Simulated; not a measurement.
AlGaAs2, ordered on the zincblende lattice (P-4m2) with 4 atoms a cell was put through the program (plane waves). The starting cell was estimated from covalent radii.

The cell given to it:
```cif
data_structure
_symmetry_space_group_name_H-M 'P 1'
_symmetry_Int_Tables_number 1
_cell_length_a 3.8583
_cell_length_b 3.8583
_cell_length_c 5.4564
_cell_angle_alpha 90.000
_cell_angle_beta 90.000
_cell_angle_gamma 90.000
_cell_volume 81.23
loop_
_atom_site_label
_atom_site_type_symbol
_atom_site_fract_x
_atom_site_fract_y
_atom_site_fract_z
_atom_site_occupancy
Al1 Al 0.00000 0.00000 0.00000 1
As1 As 0.00000 0.50000 0.25000 1
Ga1 Ga 0.50000 0.50000 0.50000 1
As2 As 0.50000 0.00000 0.75000 1
```

Abridged output:
```
Functional definition: PBE
Crystal: 4 atoms, lattice volume = 81.226 Å³
Basis set: ecut = 420 eV, 1611 PW (Γ)
Bands: 28, of which v1, the nominal top of the filled ones, is band 23 counted from 1 (22 counted from 0)
Symmetry: 8 space group operations
Space group: P-4m2 (ITA 115)
k-points: 30 of 144 (time reversal used)
preconditioner: auto → Resta (q_TF=auto, 2.482 Å⁻¹)  ε∞=3.6  [insulator: Δε(μ)=1.218 eV  σ=0.020 eV  ℏωp=21.0 eV]
SCF 1 converged in 7 iterations: F = -14033.962954 eV  dr2 = 2.10e-8
relax step 1: F+E_penalty+E_count = -14033.96295449 eV  max|allowed force component| = 1.106e-1 eV/Å  Δτ_max = 0.0000 Å  P = +13.509 GPa  Ω = 81.226 Å³
SCF 2 converged in 8 iterations: F = -14034.421051 eV  dr2 = 1.07e-8
relax step 2: F+E_penalty+E_count = -14034.42105116 eV  max|allowed force component| = 1.990e-2 eV/Å  Δτ_max = 0.0066 Å  P = +2.453 GPa  Ω = 91.095 Å³
SCF 3 converged in 6 iterations: F = -14034.443429 eV  dr2 = 1.75e-7
relax step 3: F+E_penalty+E_count = -14034.44342916 eV  max|allowed force component| = 7.132e-3 eV/Å  Δτ_max = 0.0015 Å  P = +0.499 GPa  Ω = 93.617 Å³
SCF 4 converged in 5 iterations: F = -14034.444387 eV  dr2 = 4.93e-8
relax step 4: F+E_penalty+E_count = -14034.44438695 eV  max|allowed force component| = 3.407e-4 eV/Å  Δτ_max = 0.0007 Å  P = +0.028 GPa  Ω = 94.283 Å³
SCF 5 converged in 8 iterations: F = -14034.449071 eV  dr2 = 6.40e-12
relax step 5: F+E_penalty+E_count = -14034.44907084 eV  max|allowed force component| = 2.869e-4 eV/Å  Δτ_max = 0.0000 Å  P = +0.087 GPa  Ω = 94.283 Å³  (SCF on a basis re-selected at this cell)
SCF 6 converged in 4 iterations: F = -14034.449081 eV  dr2 = 1.07e-8
relax step 6: F+E_penalty+E_count = -14034.44908142 eV  max|allowed force component| = 1.739e-4 eV/Å  Δτ_max = 0.0000 Å  P = +0.002 GPa  Ω = 94.407 Å³
SCF 7 converged in 6 iterations: F = -14034.449107 eV  dr2 = 3.81e-12
relax step 7: F+E_penalty+E_count = -14034.44910670 eV  max|allowed force component| = 1.796e-4 eV/Å  Δτ_max = 0.0000 Å  P = +0.002 GPa  Ω = 94.407 Å³  (SCF on a basis re-selected at this cell)
SCF converged after 6 iterations
Free energy (F): -14034.449107 eV
Fermi energy:    7.200293 eV
--- Forces (eV/Å), atoms counted from 1 ---
  atom   1  Al      0.00000      0.00000      0.00000
  atom   2  As      0.00000      0.00000    -0.00018
  atom   3  Ga      0.00000      0.00000      0.00000
  atom   4  As      0.00000      0.00000      0.00018
--- Stress (GPa, compression-positive) ---
        0.002108       0.000000       0.000000
        0.000000       0.002108       0.000000
        0.000000       0.000000       0.002677
  P = ⅓ Tr σ = 0.0023 GPa (0.023 kbar)
--- Relaxed structure (5 steps of the walk, 5 accepted, 2 SCFs on fresh bases) ---
  F+E_penalty+E_count = -14034.44910670 eV   max|allowed force component| = 1.796e-4 eV/Å
  cell:  # Å, volume = 94.4068 Å³
    - [4.061775, 0.000000, 0.000000]
    - [0.000000, 4.061775, 0.000000]
    - [0.000000, 0.000000, 5.722311]
  atoms:
    - { symbol: Al, position: [0.000000, 0.000000, 0.000000] }
    - { symbol: As, position: [0.000000, 0.500000, 0.248376] }
    - { symbol: Ga, position: [0.500000, 0.500000, 0.500000] }
    - { symbol: As, position: [0.500000, 0.000000, 0.751624] }
```

Question: What input produced it? Give the YAML.

Answer:
```yaml
crystal:
  # lattice and atoms as above
kpoints:
  mp_grid: { grid: [6, 6, 4] }
hamiltonian:
  xc: pbe
scf:
  occupations: { method: fermi_dirac, width: 0.02 }
relax:
  f_tol: 0.005
  cell: {}
```
The relax steps with a changing cell volume need the relax block with cell. Not every key shows in the log; this is the file that was used.

Computed, not measured; no magnetism was allowed, and whether the structure is a known phase isn't checked.

Wall-clock times with 4 atoms in the input: PBE band structure, 7.9 s; PBE relaxation, 20 s. They ran on 2 threads (processor not recorded). Each time covers all that its run computed. The program was a development build.
